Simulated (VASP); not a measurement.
Set up this calculation in VASP 6.6.1, as the native input.

```yaml
Task: single point
Functional: PBEsol
Potentials_or_basis: VASP PAW PBE potentials, release 64 (Tc_pv, S)
Cutoff: 520 eV
k_mesh: 6 × 6 × 4
Occupations: gaussian, width 0.05 eV
Spin: collinear spin, ferromagnetic start
Starting_moments: "[0.5, 0.0, 0.0] μB"
Hubbard_terms: Tc d U = 8 eV
Further_INCAR_settings: ALGO = Normal; EDIFF = 1e-06
```

The structure of TcS2 lies in POSCAR:

```
TcS2
1.0
    3.1416965400     -1.9259224700      0.0000000000
    3.1416965400      1.9259224700      0.0000000000
   -0.0030930400      0.0000000000      4.4304509300
Tc S
1 2
Direct
    0.0000000000      0.0000000000      0.0000000000
    0.6879000000      0.6879000000      0.2889000000
    0.3121000000      0.3121000000      0.7111000000
```

The cell comes from a database or a generator and needn't be the stable form of this composition.

One way to write it, as run:

INCAR

```
ALGO = Normal
EDIFF = 1E-6
ENCUT = 520
GGA = PS
ISIF = 2
ISMEAR = 0
ISPIN = 2
LASPH = T
LCHARG = T
LDAU = T
LDAUJ = 0 0
LDAUL = 2 -1
LDAUPRINT = 1
LDAUTYPE = 2
LDAUU = 8 0
LELF = T
LMAXMIX = 4
LORBIT = 11
LREAL = F
LVHAR = T
LWAVE = F
MAGMOM = 0.5 0 0
NELM = 60
PREC = Accurate
SIGMA = 0.05
```

KPOINTS

```
k-points
0
Gamma
  6 6 4
```

Potentials or basis: VASP PAW PBE potentials, release 64 (Tc_pv, S).

Command:

```console
$ cat potpaw_PBE.64/Tc_pv/POTCAR potpaw_PBE.64/S/POTCAR > POTCAR
$ mpirun -np 1 vasp_std > vasp.out
```

Results of the run:

* Pressure: 7.4 GPa
* Largest force: 1.281 eV/Å
* Band gap on the k mesh: none (metal or under the smearing width)
* Net moment: 3.01 μB per cell
* Site moments: Tc +3.67; S -0.27 μB
* Valence electrons inside the program's atomic spheres: Tc 11.68; S 3.68

Caveat: the PAW data sets were made with another functional, which shifts forces and pressure a little.

Wall time 49 s on 1 thread of Intel(R) Xeon(R) 6975P-C (Granite Rapids), with other jobs on the host, peak memory 0.22 GiB.
